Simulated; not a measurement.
## Electric field gradients in AlGaAsN

The calculation used an electronic-structure code, DFT PBE, scalar-relativistic, plane waves, PAW. Settings: 420 eV plane-wave cutoff, Γ-centred 12×12×8 mesh, Fermi-Dirac smearing of 0.15 eV. No spin polarisation.

Equilibrium structure at this level:
```
Al Ga As N
1.0
     3.66913    0.00000    0.00000
     0.00000    3.52867    0.00000
     0.00000    0.00000    5.11425
Al Ga As N
1 1 1 1
Direct
  0.50000 0.50000 0.56315
  0.00000 0.00000 0.94186
  0.00000 0.50000 0.25782
  0.50000 0.00000 0.73717
```

The cell was built by swapping an element in a database structure (itself possibly hypothetical) and relaxing; it need not be the stable form of this composition. In a metal these results depend on the k mesh and the smearing.

Q: Give V_zz (10²¹ V/m²) and the asymmetry η at each distinct site.

A:
```json
{"atom": "Al (atom 1)", "V_zz": "-1.85", "η": "0.03"}
{"atom": "Ga (atom 2)", "V_zz": "-1.51", "η": "0.81"}
{"atom": "As (atom 3)", "V_zz": "-13.12", "η": "0.59"}
{"atom": "N (atom 4)", "V_zz": "3.89", "η": "0.76"}
```

Cost: 1 run of about 0.44 core-minutes, on Intel Xeon Platinum 8375C (Ice Lake) (shared hosts).